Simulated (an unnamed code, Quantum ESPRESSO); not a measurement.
# Charging K(110), 4 layers, one monolayer of S on longbridge sites, part 5 of 6

Aim: potential against charge for K(110), 4 layers, one monolayer of S on longbridge sites facing a metal electrode, and the capacitance that follows.

Quantum ESPRESSO 7.5; plane-wave DFT, PBE, GBRV ultrasoft pseudopotentials; geometry by the unnamed code with PAW datasets.

So far. Step 8 (Self-consistent run: charge 0.116 e): Gauss's law asks for a slope of 180.95 q/A = 1.085 eV/Å in the gap; the run gives 1.086. Step 10 (Self-consistent run: constant Fermi level -5.0 eV): Gauss's law asks for a slope of 180.95 q/A = 0.343 eV/Å in the gap; the run gives 0.343.

**11. Ground state: constant Fermi level -5.5 eV**

File mu1.in:

```
&control
  prefix = 'mu1'
  outdir = './out'
  pseudo_dir = './pseudo'
  calculation = 'scf'
  tprnfor = .true.
/
&system
  ibrav = 0
  nat = 5
  ntyp = 2
  ecutwfc = 40
  ecutrho = 200
  occupations = 'smearing'
  smearing = 'mv'
  degauss = 0.02
  assume_isolated = 'esm'
  esm_bc = 'bc3'
  lgcscf = .true.
  gcscf_mu = -5.5
  gcscf_conv_thr = 0.001
/
&electrons
  conv_thr = 1e-09
  mixing_beta = 0.2
  electron_maxstep = 160
  mixing_mode = 'TF'
  diagonalization = 'rmm-davidson'
  diago_rmm_conv = .false.
  diago_full_acc = .true.
/
ATOMIC_SPECIES
  K   39.0983  k_pbe_v1.4.uspp.F.UPF
  S   32.0600  s_pbe_v1.4.uspp.F.UPF
CELL_PARAMETERS angstrom
  3.69816846560000 -2.61500000000000 0.00000000000000
  3.69816846560000 2.61500000000000 0.00000000000000
  0.00000000000000 0.00000000000000 29.09450539680000
ATOMIC_POSITIONS crystal
  K   0.000000000000 0.000000000000 -0.157949091791
  K   0.500000000000 0.500000000000 -0.030840264391
  K   -0.000000000000 -0.000000000000 0.104822417221
  K   0.500000000000 0.500000000000 0.239497135576
  S   0.000000000000 0.000000000000 0.201155627552
K_POINTS automatic
  6 6 1 0 0 0
```

The run is started by

```sh
$ OMP_NUM_THREADS=1 mpirun -n 4 pw.x -nk 2 -in mu1.in > mu1.out
```

What it wrote:

```text
[banner, memory and clock lines left out]
Program PWSCF v.7.5 starts

          URL

     Message from routine iosys:
     eigenvalues have to be converged: diago_rmm_conv=.TRUE.
     Message from routine setup:
     using ibrav=0 with symmetry is DISCOURAGED, use correct ibrav instead

     bravais-lattice index     =            0
     lattice parameter (alat)  =       8.5592  a.u.
     unit-cell volume          =    3797.4841 (a.u.)^3
     number of atoms/cell      =            5
     number of atomic types    =            2
     number of electrons       =        42.00
     number of Kohn-Sham states=           25
     kinetic-energy cutoff     =      40.0000  Ry
     charge density cutoff     =     200.0000  Ry
     scf convergence threshold =      1.0E-09
     mixing beta               =       0.2000
     number of iterations used =            8  TF        mixing
     Exchange-correlation=  SLA  PW   PBX  PBC
                           (   1   4   3   4   0   0   0)

     Effective Screening Medium Method
     Boundary Conditions: Vacuum-Slab-Metal
     total charge in unit cell        =   0.0000
     grid points for fit at edges     =        4

     >>>>> Grand-Canonical SCF is activated <<<<<
     Initial Total Charge  =     0.000000 e
     Target Fermi Energy   =    -5.500000 eV
     Thr. of Fermi Energy  =     0.001000 eV
     Wave-shift of Kerker  =     0.400000 bohr^-1
     Wave-shift of Hartree =     1.500000 bohr^-1
     Mixing Rate of Fermi  =     0.050000

     celldm(1)=   8.559161  celldm(2)=   0.000000  celldm(3)=   0.000000
     celldm(4)=   0.000000  celldm(5)=   0.000000  celldm(6)=   0.000000

     crystal axes: (cart. coord. in units of alat)
               a(1) = (   0.816497  -0.577350   0.000000 )
               a(2) = (   0.816497   0.577350   0.000000 )
               a(3) = (   0.000000   0.000000   6.423602 )

     reciprocal axes: (cart. coord. in units 2 pi/alat)
               b(1) = (  0.612372 -0.866025  0.000000 )
               b(2) = (  0.612372  0.866025 -0.000000 )
               b(3) = ( -0.000000  0.000000  0.155676 )

     PseudoPot. # 1 for K  read from file:
     ./pseudo/k_pbe_v1.4.uspp.F.UPF
     Pseudo is Ultrasoft + core correction, Zval =  9.0
     Generated by new atomic code, or converted to UPF format
     Using radial grid of  841 points,  6 beta functions with:
                l(1) =   0
                l(2) =   0
                l(3) =   1
                l(4) =   1
                l(5) =   2
                l(6) =   2
     Q(r) pseudized with  6 coefficients,  rinner =    1.500   1.500   1.500
                                                       1.500   1.500

     PseudoPot. # 2 for S  read from file:
     ./pseudo/s_pbe_v1.4.uspp.F.UPF
     Pseudo is Ultrasoft + core correction, Zval =  6.0
[...]
the Fermi energy          =      -5.48825275 eV
                        (error :       0.01174725 eV)

     iteration # 31     ecut=    40.00 Ry     beta= 0.20
     RMM-DIIS diagonalization
     ethr =  9.92E-08,  avg # of iterations = 11.9

     total energy              =    -252.14097627 Ry
     estimated scf accuracy    <       0.00002855 Ry

     total charge of GC-SCF    =       0.03734984 e
     the Fermi energy          =      -5.47706882 eV
                        (error :       0.02293118 eV)

     iteration # 32     ecut=    40.00 Ry     beta= 0.20
     RMM-DIIS diagonalization
     c_bands:  1 eigenvalues not converged
     c_bands:  1 eigenvalues not converged
     ethr =  6.80E-08,  avg # of iterations =  7.6

     total energy              =    -252.14131566 Ry
     estimated scf accuracy    <       0.00000747 Ry

     total charge of GC-SCF    =       0.03902183 e
     the Fermi energy          =      -5.46901438 eV
                        (error :       0.03098562 eV)

     iteration # 33     ecut=    40.00 Ry     beta= 0.20
     RMM-DIIS diagonalization
     ethr =  1.78E-08,  avg # of iterations = 10.6

     total energy              =    -252.14143756 Ry
     estimated scf accuracy    <       0.00001602 Ry

     total charge of GC-SCF    =       0.03957672 e
     the Fermi energy          =      -5.48965297 eV
                        (error :       0.01034703 eV)

     iteration # 34     ecut=    40.00 Ry     beta= 0.20
     RMM-DIIS diagonalization
     c_bands:  1 eigenvalues not converged
     ethr =  1.78E-08,  avg # of iterations =  8.1

     total energy              =    -252.14145006 Ry
     estimated scf accuracy    <       0.00000435 Ry

     total charge of GC-SCF    =       0.03997063 e
     the Fermi energy          =      -5.48392870 eV
                        (error :       0.01607130 eV)

     iteration # 35     ecut=    40.00 Ry     beta= 0.20
     Davidson diagonalization with overlap
     ethr =  1.04E-08,  avg # of iterations = 65.2

     total energy              =    -252.14156416 Ry
     estimated scf accuracy    <       0.00000448 Ry

     total charge of GC-SCF    =       0.04106650 e
     the Fermi energy          =      -5.48121451 eV
                        (error :       0.01878549 eV)

     iteration # 36     ecut=    40.00 Ry     beta= 0.20
     RMM-DIIS diagonalization
     c_bands:  1 eigenvalues not converged
     ethr =  1.04E-08,  avg # of iterations = 11.7

     total energy              =    -252.14154239 Ry
     estimated scf accuracy    <       0.00000155 Ry

     total charge of GC-SCF    =       0.04108515 e
     the Fermi energy          =      -5.48817113 eV
                        (error :       0.01182887 eV)

     iteration # 37     ecut=    40.00 Ry     beta= 0.20
     RMM-DIIS diagonalization
     c_bands:  1 eigenvalues not converged
     c_bands:  1 eigenvalues not converged
     ethr =  3.69E-09,  avg # of iterations = 10.2

     total energy              =    -252.14160715 Ry
     estimated scf accuracy    <       0.00000070 Ry

     total charge of GC-SCF    =       0.04230585 e
     the Fermi energy          =      -5.48860847 eV
                        (error :       0.01139153 eV)

     iteration # 38     ecut=    40.00 Ry     beta= 0.20
     RMM-DIIS diagonalization
     c_bands:  1 eigenvalues not converged
     c_bands:  1 eigenvalues not converged
     c_bands:  1 eigenvalues not converged
```

Residual by cycle:

cycle, log10 residual and a bar from the least value:
```
        1        0.2 ##############################
        4       -0.9 #########################
        8       -1.6 ######################
       11       -1.9 ####################
       14       -2.2 ###################
       17       -1.4 #######################
       21       -2.5 ##################
       24       -2.6 #################
       27       -3.8 ###########
       30       -4.4 ########
       34       -5.4 ####
       37       -6.2
```

The run was cut off at its time limit.

After 37 cycles the residual stands at 7.0e-7.

**12. SCF with pw.x: between two electrodes with a field of 0.004 Ry/bohr**

bc2 puts electrodes at both ends of the cell; esm_efield times the cell length sets the bias between them, and the slab stays neutral.

File bc2.in:

```
&control
  prefix = 'bc2'
  outdir = './out'
  pseudo_dir = './pseudo'
  calculation = 'scf'
  tprnfor = .true.
/
&system
  ibrav = 0
  nat = 5
  ntyp = 2
  ecutwfc = 40
  ecutrho = 200
  occupations = 'smearing'
  smearing = 'mv'
  degauss = 0.02
  assume_isolated = 'esm'
  esm_bc = 'bc2'
  esm_efield = 0.004
/
&electrons
  conv_thr = 1e-07
  mixing_beta = 0.4
  electron_maxstep = 120
  mixing_mode = 'local-TF'
/
ATOMIC_SPECIES
  K   39.0983  k_pbe_v1.4.uspp.F.UPF
  S   32.0600  s_pbe_v1.4.uspp.F.UPF
CELL_PARAMETERS angstrom
  3.69816846560000 -2.61500000000000 0.00000000000000
  3.69816846560000 2.61500000000000 0.00000000000000
  0.00000000000000 0.00000000000000 29.09450539680000
ATOMIC_POSITIONS crystal
  K   0.000000000000 0.000000000000 -0.198723113684
  K   0.500000000000 0.500000000000 -0.071614286284
  K   -0.000000000000 -0.000000000000 0.064048395328
  K   0.500000000000 0.500000000000 0.198723113684
  S   0.000000000000 0.000000000000 0.160381605660
K_POINTS automatic
  6 6 1 0 0 0
```

The run is started by

```sh
$ OMP_NUM_THREADS=1 mpirun -n 4 pw.x -nk 2 -in bc2.in > bc2.out
```

What it wrote:

```text
[banner, memory and clock lines left out]
Program PWSCF v.7.5 starts

          URL

     Message from routine setup:
     using ibrav=0 with symmetry is DISCOURAGED, use correct ibrav instead

     bravais-lattice index     =            0
     lattice parameter (alat)  =       8.5592  a.u.
     unit-cell volume          =    3797.4841 (a.u.)^3
     number of atoms/cell      =            5
     number of atomic types    =            2
     number of electrons       =        42.00
     number of Kohn-Sham states=           25
     kinetic-energy cutoff     =      40.0000  Ry
     charge density cutoff     =     200.0000  Ry
     scf convergence threshold =      1.0E-07
     mixing beta               =       0.4000
     number of iterations used =            8  local-TF  mixing
     Exchange-correlation=  SLA  PW   PBX  PBC
                           (   1   4   3   4   0   0   0)

     Effective Screening Medium Method
     Boundary Conditions: Metal-Slab-Metal
     total charge in unit cell        =   0.0000
     field strength                   =   0.0040 Ry/a.u.
     grid points for fit at edges     =        4

     celldm(1)=   8.559161  celldm(2)=   0.000000  celldm(3)=   0.000000
     celldm(4)=   0.000000  celldm(5)=   0.000000  celldm(6)=   0.000000

     crystal axes: (cart. coord. in units of alat)
               a(1) = (   0.816497  -0.577350   0.000000 )
               a(2) = (   0.816497   0.577350   0.000000 )
               a(3) = (   0.000000   0.000000   6.423602 )

     reciprocal axes: (cart. coord. in units 2 pi/alat)
               b(1) = (  0.612372 -0.866025  0.000000 )
               b(2) = (  0.612372  0.866025 -0.000000 )
               b(3) = ( -0.000000  0.000000  0.155676 )

     PseudoPot. # 1 for K  read from file:
     ./pseudo/k_pbe_v1.4.uspp.F.UPF
     Pseudo is Ultrasoft + core correction, Zval =  9.0
     Generated by new atomic code, or converted to UPF format
     Using radial grid of  841 points,  6 beta functions with:
                l(1) =   0
                l(2) =   0
                l(3) =   1
                l(4) =   1
                l(5) =   2
                l(6) =   2
     Q(r) pseudized with  6 coefficients,  rinner =    1.500   1.500   1.500
                                                       1.500   1.500

     PseudoPot. # 2 for S  read from file:
     ./pseudo/s_pbe_v1.4.uspp.F.UPF
     Pseudo is Ultrasoft + core correction, Zval =  6.0
     Generated by new atomic code, or converted to UPF format
     Using radial grid of  907 points,  6 beta functions with:
                l(1) =   0
                l(2) =   0
                l(3) =   1
                l(4) =   1
                l(5) =   2
                l(6) =   2
     Q(r) pseudized with  8 coefficients,  rinner =    1.300   1.300   1.300
                                                       1.300   1.300

     atomic species   valence    mass     pseudopotential
     K                 9.00    39.09830     K ( 1.00)
     S                 6.00    32.06000     S ( 1.00)

      4 Sym. Ops. (no inversion) found

   Cartesian axes

     site n.     atom                  positions (alat units)
         1        K      tau(   1) = (   0.0000000   0.0000000  -1.2765183  )
         2        K      tau(   2) = (   0.8164966   0.0000000  -0.4600217  )
         3        K      tau(   3) = (   0.0000000   0.0000000   0.4114214  )
         4        K      tau(   4) = (   0.8164966   0.0000000   1.2765183  )
         5        S      tau(   5) = (   0.0000000   0.0000000   1.0302277  )

     number of k points=    13  Marzari-Vanderbilt smearing, width (Ry)=  0.0200
                       cart. coord. in units 2pi/alat
        k(    1) = (   0.0000000   0.0000000   0.0000000), wk =   0.0555556
        k(    2) = (   0.1020621   0.1443376   0.0000000), wk =   0.2222222
        k(    3) = (   0.2041241   0.2886751   0.0000000), wk =   0.2222222
        k(    4) = (  -0.3061862  -0.4330127   0.0000000), wk =   0.1111111
        k(    5) = (   0.2041241   0.0000000   0.0000000), wk =   0.1111111
        k(    6) = (   0.3061862   0.1443376   0.0000000), wk =   0.2222222
        k(    7) = (  -0.2041241  -0.5773503   0.0000000), wk =   0.2222222
        k(    8) = (  -0.1020621  -0.4330127   0.0000000), wk =   0.2222222
        k(    9) = (   0.0000000  -0.2886751   0.0000000), wk =   0.1111111
        k(   10) = (   0.4082483   0.0000000   0.0000000), wk =   0.1111111
        k(   11) = (  -0.1020621  -0.7216878   0.0000000), wk =   0.2222222
        k(   12) = (  -0.0000000  -0.5773503   0.0000000), wk =   0.1111111
        k(   13) = (  -0.6123724   0.0000000   0.0000000), wk =   0.0555556

     Dense  grid:   181459 G-vectors     FFT dimensions: (  40,  40, 250)

     Smooth grid:   129743 G-vectors     FFT dimensions: (  36,  36, 225)

     Initial potential from superposition of free atoms

     starting charge      39.9863, renormalised to      42.0000

     negative rho (up, down):  1.884E-04 0.000E+00
     Starting wfcs are   36 randomized atomic wfcs

     Self-consistent Calculation

     iteration #  1     ecut=    40.00 Ry     beta= 0.40
     Davidson diagonalization with overlap
     ethr =  1.00E-02,  avg # of iterations =  2.5

     negative rho (up, down):  8.462E-03 0.000E+00

     total energy              =    -252.24831027 Ry
     estimated scf accuracy    <       3.76831227 Ry

     iteration #  2     ecut=    40.00 Ry     beta= 0.40
     Davidson diagonalization with overlap
     ethr =  8.97E-03,  avg # of iterations =  1.0

     negative rho (up, down):  2.245E-02 0.000E+00

     total energy              =    -252.07590106 Ry
     estimated scf accuracy    <       1.59912231 Ry

     iteration #  3     ecut=    40.00 Ry     beta= 0.40
     Davidson diagonalization with overlap
```

The run was cut off at its time limit.

(Continued in part 6 of 6.)

[Logs are printed without paths, hosts, clocks, repeated set-up lines and the standing remarks that a program may print on its own settings, such as how far it seeks lower states.]

[Hosts, paths, dates, database ids (printed as entryN), source tags and the programs' standing remarks are cut or masked in the printed files.]

[Maps of the electrostatic potential energy from the unnamed code leave out the sawtooth potential of an applied field or a dipole correction, so their vacuum need not be flat; planar profiles and work functions include it.]
